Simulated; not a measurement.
Method: DFT PBE, scalar-relativistic, plane waves, PAW. Settings: cutoff 420 eV, Γ-centred meshes spaced at most about 0.3 Å⁻¹ (2π included), Gaussian smearing. No spin polarisation in the final relaxations.

Temperature and zero-point effects are left out.

Compare these two cells of Sc₃AlN₄, each relaxed at this level.

A.

```xyz
8
Lattice="4.7694 0.0000 0.0000 0.0000 4.7694 0.0000 0.0000 0.0000 4.7694" Properties=species:S:1:pos:R:3 pbc="T T T"
Sc    2.3847    0.0000    2.3847
Sc    2.3847    2.3847    0.0000
Sc    0.0000    2.3847    2.3847
Al    0.0000    0.0000    0.0000
N     3.6386    1.1308    1.1308
N     3.6386    3.6386    3.6386
N     1.1308    1.1308    3.6386
N     1.1308    3.6386    1.1308
```

B.

```xyz
8
Lattice="3.1125 -4.4392 0.0000 3.1125 4.4392 0.0000 0.0000 0.0000 3.1230" Properties=species:S:1:pos:R:3 pbc="T T T"
Sc    1.5563    2.2196    0.0000
Sc    0.0000    0.0000    1.5615
Sc    1.5563   -2.2196    0.0000
Al    3.1125    0.0000    1.5615
N     4.5853    0.0000    0.0000
N     3.1125   -2.1931    1.5615
N     3.1125    2.1931    1.5615
N     1.6397    0.0000    0.0000
```

Task: Which is lower in energy, and by how much?

Result: B is lower, by 173 meV/atom. A has Sc and Al ordered on zinc blende sites, space group P-43m (No. 215), 13.6 Å³/atom and a gap of 2.45 eV on its mesh; B has Sc and Al ordered on rock salt sites, space group Cmmm (No. 65), 10.8 Å³/atom and a gap of 0.31 eV. Counting N atoms around Al and Sc (those within 1.25 times the shortest such distance or 1.15 times the sum of covalent radii), A has Sc 4, Al 4 and B has Sc 6, Al 6. The denser one is the lower, and pressure would at first widen the difference. Both come from invented guesses.

Kohn–Sham gaps at this level usually fall short of measured ones. Cells relaxed within their symmetry can be saddle points.

Of two of the runs behind this (PBE cell relaxation; inputs of 8 atoms), the shorter took 10 s of wall time and the longer 50 s, on one thread of Intel Xeon 6975P-C (Granite Rapids). Launch command: `dft run input.yaml --threads 1 --pin off --max-ram 2560MiB --backend cpu --events-out ev --progress --plain --runs-dir out`. The hosts were shared with other jobs. The program was a development build.
